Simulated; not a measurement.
# CrBrO: two electronic states of one cell

Aim: solve CrBrO (a cell strained and shaken away from equilibrium) from each of its saved states, at one geometry and mesh, and see which is lowest and how they differ.

All numbers below are computed with an electronic-structure code (DFT, r2SCAN, with U_eff = 3.52 eV on Cr d, plane waves, PAW).

## 1. The cell

Cell: a = 3.882 Å, b = 3.216 Å, c = 8.558 Å, α = 90.76°, β = 90.86°, γ = 90.02°. First neighbours, in Å: Cr1: 4 O at 1.98 to 2.08, 2 Br at 2.49 to 2.53; Cr2: 4 O at 1.94 to 2.02, 2 Br at 2.43 to 2.48; O3: 4 Cr at 1.98 to 2.02; O4: 4 Cr at 1.94 to 2.08; Br5: 2 Cr at 2.49 to 2.53; Br6: 2 Cr at 2.43 to 2.48.

As a file:

```
Cr O Br
1.0
     3.88177   -0.00092   -0.02951
    -0.00077    3.21629   -0.02157
    -0.06386   -0.05578    8.55733
Cr O Br
2 2 2
Direct
  0.25885 0.25922 0.09986
  0.75348 0.75574 0.89921
  0.25681 0.75171 0.96276
  0.76994 0.26778 0.03093
  0.23932 0.75726 0.32406
  0.76303 0.25903 0.68239
```

The states: A, Cr1 up, Cr2 up (collinear spin); B, Cr1 up, Cr2 down (collinear spin). Each run reads its own saved solution as saved_state.

## 2. Run from state A

File input.yaml:

```yaml
crystal:
  lattice:
    - [3.881774, -0.000916, -0.029508]
    - [-0.000766, 3.216286, -0.021566]
    - [-0.06386, -0.055783, 8.557333]
  atoms:
    - { symbol: Cr, position: [0.25885, 0.259218, 0.099862] }
    - { symbol: Cr, position: [0.753478, 0.755744, 0.89921] }
    - { symbol: O, position: [0.256812, 0.751706, 0.962761] }
    - { symbol: O, position: [0.769938, 0.267783, 0.030929] }
    - { symbol: Br, position: [0.239321, 0.757258, 0.324064] }
    - { symbol: Br, position: [0.763031, 0.259026, 0.682391] }
kpoints:
  mp_grid: { grid: [5, 6, 2], shift: [0.0, 0.5, 0.5] }
magnetization:
  spin_polarized: true
scf:
  occupations: { method: fermi_dirac }
  lower_state_search: "off"
  max_iter: 200
hamiltonian:
  pseudopotentials: { kind: paw }
  xc: r2scan
  hubbard:
    projectors: all-electron-ortho-atomic
    sites: [{ species: Cr, l: d, u_eff: 3.52 }]
basis:
  ecutwfc: 500
  fft_grid_basis: typed
output:
  forces: true
  stress: true
  eigenvalues: true
  bader: true
  populations: true
  elf: true
  write_potential: true
  volumetric_format: npy
  dos:
    e_range: [-12, 8]
    de: 0.05
    projected: { site_lists: { Br: [Br], Cr: [Cr], O: [O] } }
checkpoint:
  read: saved_state
```

## 4. State B: the run

Edit input.yaml of step 2 so:

```diff
@@ -6,8 +6,8 @@
   atoms:
-    - { symbol: Cr, position: [0.25885, 0.259218, 0.099862] }
-    - { symbol: Cr, position: [0.753478, 0.755744, 0.89921] }
-    - { symbol: O, position: [0.256812, 0.751706, 0.962761] }
-    - { symbol: O, position: [0.769938, 0.267783, 0.030929] }
-    - { symbol: Br, position: [0.239321, 0.757258, 0.324064] }
-    - { symbol: Br, position: [0.763031, 0.259026, 0.682391] }
+    - { symbol: Cr, position: [0.25885, 0.259218, 0.099862], spin: 3.0 }
+    - { symbol: Cr, position: [0.753478, 0.755744, 0.89921], spin: -3.0 }
+    - { symbol: O, position: [0.256812, 0.751706, 0.962761], spin: 0.0 }
+    - { symbol: O, position: [0.769938, 0.267783, 0.030929], spin: 0.0 }
+    - { symbol: Br, position: [0.239321, 0.757258, 0.324064], spin: 0.0 }
+    - { symbol: Br, position: [0.763031, 0.259026, 0.682391], spin: 0.0 }
 kpoints:
```

(Steps that only read results are left out.)

Q: Predict the outcome of this session. Wanted: for each run, free energy; largest site moment; size of the net moment; gap; pressure; largest force.

The runs gave:

| state | free energy (meV/atom) | largest site moment (μB) | size of the net moment (μB/cell) | gap (eV) | pressure (GPa) | largest force (eV/Å) | SCF cycles |
| --- | --- | --- | --- | --- | --- | --- | --- |
| A | 0.0 | 2.54 | 6.00 | 2.01 | 4.2 | 1.97 | 10 |
| B | 6.7 | 2.52 | 0.00 | 2.40 | 4.2 | 1.97 | 8 |

State A wins by 6.7 meV per atom over B. The atoms are far from rest (forces to 2.0 eV/Å), so order and character hold for this geometry alone. Every run converged, so convergence alone does not show that a state is the lowest.

Two timed runs behind this (inputs of 6 atoms) took 2 min of wall time each, on one thread (processor not recorded). The program was a development build.
